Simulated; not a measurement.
Method: DFT PBE, scalar-relativistic, plane waves, PAW. Settings: cutoff 420 eV, Γ-centred meshes spaced at most about 0.3 Å⁻¹, and about 0.25 Å⁻¹ or finer for metals (2π included), Gaussian smearing. No spin polarisation.

All energies are static (0 K, no zero-point motion).

Compare these two cells of Ga₃BSb₂, each relaxed at this level.

1.

```cif
data_structure
_symmetry_space_group_name_H-M 'Pmm2'
_symmetry_Int_Tables_number 25
_cell_length_a 3.6698
_cell_length_b 4.3002
_cell_length_c 8.2185
_cell_angle_alpha 90.000
_cell_angle_beta 90.000
_cell_angle_gamma 90.000
_cell_volume 129.70
loop_
_atom_site_label
_atom_site_type_symbol
_atom_site_symmetry_multiplicity
_atom_site_Wyckoff_symbol
_atom_site_fract_x
_atom_site_fract_y
_atom_site_fract_z
_atom_site_occupancy
Ga1 Ga 1 c 0.50000 0.00000 0.87361 1
Ga2 Ga 1 c 0.50000 0.00000 0.27455 1
Ga3 Ga 1 d 0.50000 0.50000 0.50011 1
B1 B 1 d 0.50000 0.50000 0.22072 1
Sb1 Sb 1 b 0.00000 0.50000 0.04595 1
Sb2 Sb 1 a 0.00000 0.00000 0.58506 1
```

2.

```cif
data_structure
_symmetry_space_group_name_H-M 'P3m1'
_symmetry_Int_Tables_number 156
_cell_length_a 3.7523
_cell_length_b 3.7523
_cell_length_c 10.7736
_cell_angle_alpha 90.000
_cell_angle_beta 90.000
_cell_angle_gamma 120.000
_cell_volume 131.37
loop_
_atom_site_label
_atom_site_type_symbol
_atom_site_symmetry_multiplicity
_atom_site_Wyckoff_symbol
_atom_site_fract_x
_atom_site_fract_y
_atom_site_fract_z
_atom_site_occupancy
Ga1 Ga 1 c 0.66667 0.33333 0.08070 1
Ga2 Ga 1 c 0.66667 0.33333 0.43433 1
Ga3 Ga 1 a 0.00000 0.00000 0.58797 1
B1 B 1 a 0.00000 0.00000 0.78160 1
Sb1 Sb 1 b 0.33333 0.66667 0.85022 1
Sb2 Sb 1 b 0.33333 0.66667 0.26518 1
```

**Question.** Which is lower in energy, and by how much?

**Answer.** Cell 2 is lower, by 27 meV/atom. Cell 1 has space group Pmm2 (No. 25), 21.6 Å³/atom and no gap on its mesh; cell 2 has space group P3m1 (No. 156), 21.9 Å³/atom and no gap. The shortest distance is 2.20 Å (Ga–B) in cell 1 and 2.09 Å (Ga–B) in cell 2. Even the lower one lies +0.25 eV/atom against the reference forms of the elements (uncorrected), so neither is stable at this level. In cell 1, Ga on its first site has 6 Sb at 3.00–3.16 Å, 1 Ga at 3.30 Å, 2 B at 3.57 Å and 4 Ga at 3.67–3.75 Å; B has 3 Ga at 2.20–2.30 Å, 2 Sb at 2.33 Å and 2 Ga at 3.57 Å; Sb on its first site is surrounded by 2 B at 2.33 Å and 4 Ga at 3.16 Å; 3 more sites not described. In cell 2, Ga on its first site has 3 Sb at 2.94 Å and 3 Sb at 3.30 Å; around B lie 1 Ga at 2.09 Å and 3 Sb at 2.29 Å; Sb on its first site has 3 B at 2.29 Å and 3 Ga at 3.30 Å; 3 more sites not described. Both come from invented guesses.

The k mesh leaves some 4 meV/atom of noise in the energy of each metallic cell. Spin–orbit coupling, which can matter for Sb, is left out. Cells relaxed within their symmetry can be saddle points.
